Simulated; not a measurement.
**KBiTe2 (NaFeO2 type): how the settings move a calculation**

Aim: see which settings change the result for KBiTe2 (NaFeO2 type), by how much, and at what cost.

Program: an electronic-structure code. Level of theory: reference: DFT PBE, scalar-relativistic, plane waves, PAW. These are calculated values, not measurements.

### Step 1. The starting structure

The structure is trigonal, space group R-3m (No. 166). Conventional cell: a = 4.647 Å, b = 4.647 Å, c = 25.307 Å, α = 90.00°, β = 90.00°, γ = 120.00°. K (site symmetry -3m) is surrounded by 6 Te at 3.69 Å. Bi (site symmetry -3m) is surrounded by 6 Te at 3.17 Å. Te (site symmetry 3m) has 3 Bi at 3.17 Å and 3 K at 3.69 Å as nearest neighbours.

Coordinates:

```xyz
4
Lattice="2.3237 1.3416 8.4358 -2.3237 1.3416 8.4358 0.0000 -2.6831 8.4358" Properties=species:S:1:pos:R:3 pbc="T T T"
K     0.0000    0.0000   12.6536
Bi    0.0000    0.0000    0.0000
Te    0.0000    0.0000    6.7495
Te    0.0000    0.0000   18.5578
```

### Step 2. Reference

Contents of input.yaml:

```yaml
crystal:
  lattice:
    - [2.3236570384, 1.3415640166, 8.4357617517]
    - [-2.3236570384, 1.3415640166, 8.4357617517]
    - [0.0, -2.6831280332, 8.4357617517]
  atoms:
    - { symbol: K, position: [0.5, 0.5, 0.5] }
    - { symbol: Bi, position: [0.0, 0.0, 0.0] }
    - { symbol: Te, position: [0.2667, 0.2667, 0.2667] }
    - { symbol: Te, position: [0.7333, 0.7333, 0.7333] }
basis:
  ecutwfc: 420
  ecutrho_ratio: 4
kpoints:
  mp_grid: { grid: [6, 6, 6] }
hamiltonian:
  xc: pbe
scf:
  occupations: { method: gaussian, width: 0.05 }
output:
  forces: true
  stress: true
  eigenvalues: true
relax:
  f_tol: 0.01
  max_steps: 60
  cell: { stress_tol: 0.04 }
```

Command:

```sh
> dft run input.yaml --threads 4 --pin off --max-ram 6144MiB --backend cpu --events-out ev --progress --plain --runs-dir out
```

From the output:

```text
[...]
Basis set: ecut = 420 eV, 3119 PW (Γ), FFT grids on a1−a3, a2−a3, a3, exchange–correlation on 64×64×120 points (8 copies of the dense FFT grid, shifted against one another)
[...]
k-points: 32 of 216
[...]
SCF iter   1: F=—  HF=-27896.712283 eV  |F-HF|=—  |Δ(HF+E_count)|=         —  Δρ=9.67e-4  dr2=2.09e-3  ethr=1.77e-3  ⟨swp⟩=8.9  Hψ=5199  notcnv=0
preconditioner: auto → Resta (q_TF=auto, 2.296 Å⁻¹)  ε∞=2.9  [insulator: Δε(μ)=0.945 eV  Ē_g=10.485 eV  σ=0.050 eV  W_gap=1.00  n_scr=30 (ndim 8)  ℏωp=14.5 eV  f_vac=0.103  D(μ)=0.00/eV (n_scr^D=0)  ε∞_Penn≈2.9]
SCF iter   2: F=—  HF=-27896.709693 eV  |F-HF|=—  |Δ(HF+E_count)|=   2.59e-3  Δρ=4.82e-4  dr2=3.81e-4  ethr=3.73e-6  ⟨swp⟩=2.8  Hψ=2311  notcnv=0  defer=3
[...]
relax step   1: F+E_penalty+E_count = -27896.70995492 eV  Δ(F+E_penalty+E_count) = +0.000e0 eV  max|allowed force component| = 3.636e-1 eV/Å  Δτ_max = 0.0000 Å  P = -0.148 GPa  Ω = 157.783 Å³  (7 SCF iters, dr2 threshold 1.00e-7 eV, accepted)
[...]
Basis set: ecut = 420 eV, 3125 PW (Γ), FFT grids on a1−a3, a2−a3, a3, exchange–correlation on 64×64×120 points (8 copies of the dense FFT grid, shifted against one another)
[...]
relax step   2: F+E_penalty+E_count = -27896.73311158 eV  Δ(F+E_penalty+E_count) = -2.316e-2 eV  max|allowed force component| = 1.636e-1 eV/Å  Δτ_max = 0.1056 Å  P = -0.942 GPa  Ω = 156.823 Å³  energy of the carried Pulay correction = +1.028e-4 eV  (6 SCF iter
[...]
Basis set: ecut = 420 eV, 3041 PW (Γ), FFT grids on a1−a3, a2−a3, a3, exchange–correlation on 64×64×120 points (8 copies of the dense FFT grid, shifted against one another)
[...]
relax step   3: F+E_penalty+E_count = -27896.74828419 eV  Δ(F+E_penalty+E_count) = -1.517e-2 eV  max|allowed force component| = 1.633e-4 eV/Å  Δτ_max = 0.0161 Å  P = -0.311 GPa  Ω = 154.248 Å³  energy of the carried Pulay correction = +3.820e-4 eV  (5 SCF iter
[...]
Basis set: ecut = 420 eV, 2985 PW (Γ), FFT grids on a1−a3, a2−a3, a3, exchange–correlation on 64×64×120 points (8 copies of the dense FFT grid, shifted against one another)
[...]
relax step   4: F+E_penalty+E_count = -27896.75093530 eV  Δ(F+E_penalty+E_count) = -2.651e-3 eV  max|allowed force component| = 1.417e-2 eV/Å  Δτ_max = 0.0094 Å  P = +0.019 GPa  Ω = 152.236 Å³  energy of the carried Pulay correction = +6.034e-4 eV  (5 SCF iter
[...]
Basis set: ecut = 420 eV, 2997 PW (Γ), FFT grids on a1−a3, a2−a3, a3, exchange–correlation on 64×64×120 points (8 copies of the dense FFT grid, shifted against one another)
[...]
relax step   5: F+E_penalty+E_count = -27896.75103871 eV  Δ(F+E_penalty+E_count) = -1.034e-4 eV  max|allowed force component| = 2.974e-3 eV/Å  Δτ_max = 0.0030 Å  P = +0.013 GPa  Ω = 152.138 Å³  energy of the carried Pulay correction = +6.142e-4 eV  (5 SCF iter
[...]
SCF iter   6: F=-27896.750408 eV  HF=-27896.750408 eV  |F-HF|=3.64e-12  |Δ(HF+E_count)|=  3.27e-11  Δρ=5.36e-8  dr2=6.79e-12  ethr=1.00e-12  ⟨swp⟩=8.7  Hψ=5660  notcnv=0
[...]
relax step   6: F+E_penalty+E_count = -27896.75040758 eV  Δ(F+E_penalty+E_count) = +6.311e-4 eV  max|allowed force component| = 3.042e-3 eV/Å  Δτ_max = 0.0000 Å  P = +0.013 GPa  Ω = 152.138 Å³  stress off target by 2.19e-2 GPa  SCF on the basis re-selected at 
[...]
SCF converged after 6 iterations
Free energy (F): -27896.750408 eV
[...]
E sigma→0 (E₀):  -27896.750408 eV
Fermi energy:    6.470273 eV
[...]
  P = ⅓ Tr σ = 0.0128 GPa (0.128 kbar)
[...]
--- Relaxed structure (5 steps of the walk, 5 accepted, 1 SCFs on fresh bases) ---
[...]
```

Run time: 35 s. Hardware: 4 threads of Arm Neoverse N1, shared host; peak memory 0.56 GiB.

### Step 3. Changing settings: ecutrho_ratio 8, pseudopotentials.kind paw, pseudopotentials.source jth

Contents of input.yaml:

```yaml
crystal:
  lattice:
    - [2.298392392036, 1.326977466245, 8.313810026214]
    - [-2.298392392036, 1.326977466245, 8.313810026214]
    - [3.324109072582e-34, -2.653954932491, 8.313810026214]
  atoms:
    - { symbol: K, position: [0.5, 0.5, 0.5] }
    - { symbol: Bi, position: [-1.285245131854e-19, -1.285245131854e-19, -1.285245131854e-19] }
    - { symbol: Te, position: [0.262674137327, 0.262674137327, 0.262674137327] }
    - { symbol: Te, position: [0.737325862673, 0.737325862673, 0.737325862673] }
basis:
  ecutwfc: 420
  ecutrho_ratio: 8
kpoints:
  mp_grid: { grid: [6, 6, 6] }
hamiltonian:
  xc: pbe
  pseudopotentials: { kind: paw, source: jth }
scf:
  occupations: { method: gaussian, width: 0.05 }
output:
  forces: true
  stress: true
```

Command:

```sh
> dft run input.yaml --threads 4 --pin off --max-ram 6144MiB --backend cpu --events-out ev --progress --plain --runs-dir out
```

Output, shortened:

```text
Warning: basis.ecutwfc = 420 eV is below the records' recommended 1800 eV, and the density's cutoff is lower with it unless basis.ecutrho_ratio is high enough to keep the records' density cutoff: compare with a run at a higher cutoff
Warning: basis.ecutrho_ratio = 8 (ecutrho = 3360 eV) is below the records' recommended 7200 eV
Warning: <dir> the checks of this K dataset prove no rule for summing its radial tables, as where they were carried onto another mesh than they were made on, and Gregory's rule is taken, under which a leading mesh point left out moves its sums only by what lay on the interval it spanned. [...]
Warning: <dir> the checks of this Bi dataset prove no rule for summing its radial tables, as where they were carried onto another mesh than they were made on, and Gregory's rule is taken, under which a leading mesh point left out moves its sums only by what lay on the interval it spanned. [...]
Warning: <dir> the checks of this Te dataset prove no rule for summing its radial tables, as where they were carried onto another mesh than they were made on, and Gregory's rule is taken, under which a leading mesh point left out moves its sums only by what lay on the interval it spanned. [...]
Warning: RAYON_NUM_THREADS=4 ignored (pool sized by the plan → 4); use --threads N
[...]
Pseudopotentials: kind: paw
Pseudopotential: K, paw, valence charge 9, recommended cutoff 690 eV (normal), K.paw
Pseudopotential: Bi, paw, valence charge 15, recommended cutoff 1800 eV (normal), Bi.paw
Pseudopotential: Te, paw, valence charge 6, recommended cutoff 540 eV (normal), Te.paw
Functional definition: PBE
[...]
Crystal: 4 atoms, lattice volume = 152.138 Å³
Basis set: ecut = 420 eV, 2997 PW (Γ), FFT grids on a1−a3, a2−a3, a3, exchange–correlation on 90×90×180 points (8 copies of the dense FFT grid, shifted against one another)
Bands: 22, of which v1, the nominal top of the filled ones, is band 18 counted from 1 (17 counted from 0)
Symmetry: 12 space group operations
Space group: R-3m (ITA 166), of the structure as read, at distance tolerance 5.3e-5 Å
k-points: 32 of 216
[...]
SCF iter   1: F=—  HF=-23741.292867 eV  |F-HF|=—  |Δ(HF+E_count)|=         —  Δρ=3.45e-2  dr2=1.30e1  ethr=3.10e-3  ⟨swp⟩=13.1  Hψ=5945  notcnv=0
[...]
SCF iter   9: F=-23738.485515 eV  HF=-23738.485515 eV  |F-HF|=3.90e-8  |Δ(HF+E_count)|=   1.29e-6  Δρ=5.15e-6  dr2=3.74e-8  ethr=2.78e-10  ⟨swp⟩=8.5  Hψ=3942  notcnv=0
[...]
SCF converged after 9 iterations
Free energy (F): -23738.485515 eV
[...]
E sigma→0 (E₀):  -23738.485515 eV
Fermi energy:    5.218759 eV
[...]
--- Forces (eV/Å), atoms counted from 1 ---
  atom   1  K     -0.00000000     0.00000000    -0.00000000
  atom   2  Bi     0.00000000    -0.00000000    -0.00000000
  atom   3  Te     0.00000000     0.00000000     0.00541995
  atom   4  Te    -0.00000000    -0.00000000    -0.00541995
[...]
--- Stress (GPa, compression-positive) ---
        0.031569       0.000000       0.000000
        0.000000       0.031569       0.000000
        0.000000       0.000000       0.015683
  P = ⅓ Tr σ = 0.0263 GPa (0.263 kbar)
```

It took 3.7 s on 4 threads of Arm Neoverse N1, shared host; peak memory 0.54 GiB.

After a change of potentials the difference of the totals has no physical meaning; pressure, gap, moments and forces, where computed, barely move. The cutoff is under what these potentials recommend, as the log warns, so basis error is mixed in.

### Step 4. Changing settings: occupations.method fermi_dirac, occupations.width 0.15

Contents of input.yaml:

```yaml
crystal:
  lattice:
    - [2.298392392036, 1.326977466245, 8.313810026214]
    - [-2.298392392036, 1.326977466245, 8.313810026214]
    - [3.324109072582e-34, -2.653954932491, 8.313810026214]
  atoms:
    - { symbol: K, position: [0.5, 0.5, 0.5] }
    - { symbol: Bi, position: [-1.285245131854e-19, -1.285245131854e-19, -1.285245131854e-19] }
    - { symbol: Te, position: [0.262674137327, 0.262674137327, 0.262674137327] }
    - { symbol: Te, position: [0.737325862673, 0.737325862673, 0.737325862673] }
basis:
  ecutwfc: 420
  ecutrho_ratio: 4
kpoints:
  mp_grid: { grid: [6, 6, 6] }
hamiltonian:
  xc: pbe
scf:
  occupations: { method: fermi_dirac, width: 0.15 }
output:
  forces: true
  stress: true
```

Command:

```sh
> dft run input.yaml --threads 4 --pin off --max-ram 6144MiB --backend cpu --events-out ev --progress --plain --runs-dir out
```

Output, shortened:

```text
Warning: RAYON_NUM_THREADS=4 ignored (pool sized by the plan → 4); use --threads N
[...]
band count auto-derived: 33 (N_el = 56.0; filled up to band 28; 32 by the electrons, moments and atoms)
[...]
[... 1 set-up line as earlier in the session ...]
Pseudopotential: K, paw, valence charge 9, recommended cutoff 420 eV (normal), K.paw
Pseudopotential: Bi, paw, valence charge 15, recommended cutoff 420 eV (normal), Bi.paw
Pseudopotential: Te, paw, valence charge 16, recommended cutoff 420 eV (normal), Te.paw
[... 1 set-up line as earlier in the session ...]
[...]
Crystal: 4 atoms, lattice volume = 152.138 Å³
Basis set: ecut = 420 eV, 2997 PW (Γ), FFT grids on a1−a3, a2−a3, a3, exchange–correlation on 64×64×120 points (8 copies of the dense FFT grid, shifted against one another)
Bands: 33, of which v1, the nominal top of the filled ones, is band 28 counted from 1 (27 counted from 0)
[... 2 set-up lines as earlier in the session ...]
k-points: 32 of 216
[...]
SCF iter   1: F=—  HF=-27896.754692 eV  |F-HF|=—  |Δ(HF+E_count)|=         —  Δρ=9.82e-4  dr2=2.19e-3  ethr=1.77e-3  ⟨swp⟩=8.2  Hψ=4702  notcnv=0
[...]
SCF iter   6: F=-27896.751971 eV  HF=-27896.751971 eV  |F-HF|=2.71e-8  |Δ(HF+E_count)|=   4.74e-7  Δρ=4.92e-6  dr2=6.80e-8  ethr=1.79e-10  ⟨swp⟩=6.0  Hψ=4427  notcnv=0
[...]
SCF converged after 6 iterations
Free energy (F): -27896.751971 eV
[...]
E sigma→0 (E₀):  -27896.747628 eV
Entropy (-TS):   -0.008686 eV (-2.171 meV/atom)
Fermi energy:    6.725238 eV
[...]
--- Forces (eV/Å), atoms counted from 1 ---
  atom   1  K      0.00000000     0.00000000    -0.00000000
  atom   2  Bi     0.00000000     0.00000000    -0.00000000
  atom   3  Te    -0.00000000    -0.00000000    -0.00033671
  atom   4  Te     0.00000000     0.00000000     0.00033671
[...]
--- Stress (GPa, compression-positive) ---
        0.035618       0.000000       0.000000
        0.000000       0.035618       0.000000
        0.000000       0.000000      -0.011054
  P = ⅓ Tr σ = 0.0201 GPa (0.201 kbar)
```

Wall time 4.7 s (4 threads of Arm Neoverse N1, shared host); peak memory 0.53 GiB.

Changing the smearing moves the energy by +0.7 meV/atom (σ→0 values).

### Step 5. Variant: occupations.method tetrahedron, width left to its default

Contents of input.yaml:

```yaml
crystal:
  lattice:
    - [2.298392392036, 1.326977466245, 8.313810026214]
    - [-2.298392392036, 1.326977466245, 8.313810026214]
    - [3.324109072582e-34, -2.653954932491, 8.313810026214]
  atoms:
    - { symbol: K, position: [0.5, 0.5, 0.5] }
    - { symbol: Bi, position: [-1.285245131854e-19, -1.285245131854e-19, -1.285245131854e-19] }
    - { symbol: Te, position: [0.262674137327, 0.262674137327, 0.262674137327] }
    - { symbol: Te, position: [0.737325862673, 0.737325862673, 0.737325862673] }
basis:
  ecutwfc: 420
  ecutrho_ratio: 4
kpoints:
  mp_grid: { grid: [6, 6, 6] }
hamiltonian:
  xc: pbe
scf:
  occupations: { method: tetrahedron }
output:
  forces: true
  stress: true
```

Command:

```sh
> dft run input.yaml --threads 4 --pin off --max-ram 6144MiB --backend cpu --events-out ev --progress --plain --runs-dir out
```

Output, shortened:

```text
Warning: output.forces, output.stress, relax.cell or npt_langevin: where a Kohn–Sham band that disperses or a degenerate level is filled in part under the method tetrahedron, the forces or the stress that this run publishes need not agree with its energy (scf.occupations.method in the [...]
Warning: RAYON_NUM_THREADS=4 ignored (pool sized by the plan → 4); use --threads N
[...]
[... 5 set-up lines as earlier in the session ...]
[...]
Crystal: 4 atoms, lattice volume = 152.138 Å³
Basis set: ecut = 420 eV, 2997 PW (Γ), FFT grids on a1−a3, a2−a3, a3, exchange–correlation on 64×64×120 points (8 copies of the dense FFT grid, shifted against one another)
Bands: 34, of which v1, the nominal top of the filled ones, is band 28 counted from 1 (27 counted from 0)
[...]
SCF iter   1: F=—  HF=-27896.753225 eV  |F-HF|=—  |Δ(HF+E_count)|=         —  Δρ=9.42e-4  dr2=1.86e-3  ethr=1.77e-3  ⟨swp⟩=9.4  Hψ=5290  notcnv=0
[...]
SCF iter   6: F=-27896.750408 eV  HF=-27896.750408 eV  |F-HF|=4.25e-8  |Δ(HF+E_count)|=   3.50e-7  Δρ=4.83e-6  dr2=8.57e-8  ethr=1.79e-10  ⟨swp⟩=8.8  Hψ=5224  notcnv=0
[...]
SCF converged after 6 iterations
Stability not checked: this state was not tested for a lower state beside it, because cold or Methfessel-Paxton smearing, or corrected tetrahedra, fill the levels in a way that the test cannot read (fill_not_monotonic; see scf.lower_state_search)
Free energy (F): -27896.750408 eV
[...]
E sigma→0 (E₀):  -27896.750408 eV
Fermi energy:    5.927352 eV
[...]
--- Forces (eV/Å), atoms counted from 1 ---
  atom   1  K     -0.00000000     0.00000000     0.00000000
  atom   2  Bi     0.00000000    -0.00000000     0.00000000
  atom   3  Te    -0.00000000     0.00000000    -0.00313067
  atom   4  Te     0.00000000    -0.00000000     0.00313067
[...]
--- Stress (GPa, compression-positive) ---
        0.022077       0.000000       0.000000
        0.000000       0.022077       0.000000
        0.000000       0.000000      -0.005398
  P = ⅓ Tr σ = 0.0129 GPa (0.129 kbar)
--- Band table (eV; the first three rows and the last of 32) ---
[...]
```

Wall time 5 s (4 threads of Arm Neoverse N1, shared host); peak memory 0.53 GiB.

Changing the smearing hardly moves the energy: 0.0 meV/atom.

### Step 6. Comparison

| run | ending | energy change | pressure (GPa) | gap (eV) | force (eV/Å) | cycles | time |
| --- | --- | --- | --- | --- | --- | --- | --- |
| reference | converged | 0 | 0.0 | 1.08 | 0.00 | - | 35 s (other work) |
| 1: ecutrho_ratio 8, pseudopotentials.kind paw, pseudopotentials.source jth | converged | not comparable | 0.0 | 1.08 | 0.01 | 9 | 3.7 s |
| 2: occupations.method fermi_dirac, occupations.width 0.15 | converged | +0.7 meV/atom (σ→0) | 0.0 | 1.08 | 0.00 | 6 | 4.7 s |
| 3: occupations.method tetrahedron, width left to its default | converged | 0.0 meV/atom (σ→0) | 0.0 | 1.08 | 0.00 | 6 | 5 s |

**Reading.** Among the runs that keep the physical model, «occupations.method fermi_dirac, occupations.width 0.15» moves the energy most (+0.7 meV/atom) and «occupations.method tetrahedron, width left to its default» least (0.0 meV/atom). The sound run leaves out spin-orbit coupling, which matters for gaps with elements this heavy.
